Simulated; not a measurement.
**Step by step: YbSb, relaxation of cell and atoms**

Method: DFT, PBE, PAW with the program's default frozen-core files, scalar-relativistic.

Command: `dft run input.yaml --threads 1 --pin off --max-ram 2048MiB --backend cpu --events-out ev --progress --plain --runs-dir out` The run took 11 s on 1 thread of Arm Neoverse V1 (shared host), peak memory 0.37 GiB.

```yaml
crystal:
  lattice:
    - [0.0, 3.0801985646, 3.0801985646]
    - [3.0801985646, 0.0, 3.0801985646]
    - [3.0801985646, 3.0801985646, 0.0]
  atoms:
    - { symbol: Yb, position: [0.0, 0.0, 0.0] }
    - { symbol: Sb, position: [0.5, 0.5, 0.5] }
kpoints:
  mp_grid: { grid: [9, 9, 9] }
scf:
  occupations: { method: fermi_dirac, width: 0.05 }
hamiltonian:
  xc: pbe
  pseudopotentials: { kind: paw }
output:
  forces: true
  stress: true
relax:
  f_tol: 0.005
  max_steps: 80
  cell: {}
```

Where the f shell is localised, expect the real compound to differ from this run without U.

No spin–orbit coupling, which matters for the heavy atoms here.

The cell is built from the rocksalt type as a first guess.

The cutoff is 420 eV; energies and pressures of the walk include the program's estimate of the Pulay term.

Each frame lists the cell vectors (Å), then Cartesian positions (Å); symmetry keeps all forces zero. Free energies count from the first step, -20281.1742 eV.

The walk took 4 evaluations in all; steps that aren't listed are left out.

Step 1: E = 0.0 meV, P = 1.75 GPa

```
cell 0.0000 3.0802 3.0802 3.0802 0.0000 3.0802 3.0802 3.0802 0.0000
Yb    0.0000    0.0000    0.0000
Sb    3.0802    3.0802    3.0802
```

Step 2: E = -9.9 meV, P = -0.51 GPa

```
cell 0.0000 3.1313 3.1313 3.1313 0.0000 3.1313 3.1313 3.1313 0.0000
Yb    0.0000    0.0000    0.0000
Sb    3.1313    3.1313    3.1313
```

(1) How does the relaxation end?

## Answers

(1) It converges, with a = 6.239 Å, b = 6.239 Å, c = 6.239 Å, α = 90.00°, β = 90.00°, γ = 90.00° (conventional cell, space group Fm-3m). The last solve (on a basis chosen afresh for the final cell, so its energy is not quite comparable) gives E = -11.7 meV, P = -0.03 GPa:
```
cell 0.0000 3.1193 3.1193 3.1193 0.0000 3.1193 3.1193 3.1193 0.0000
Yb    0.0000    0.0000    0.0000
Sb    3.1193    3.1193    3.1193
```
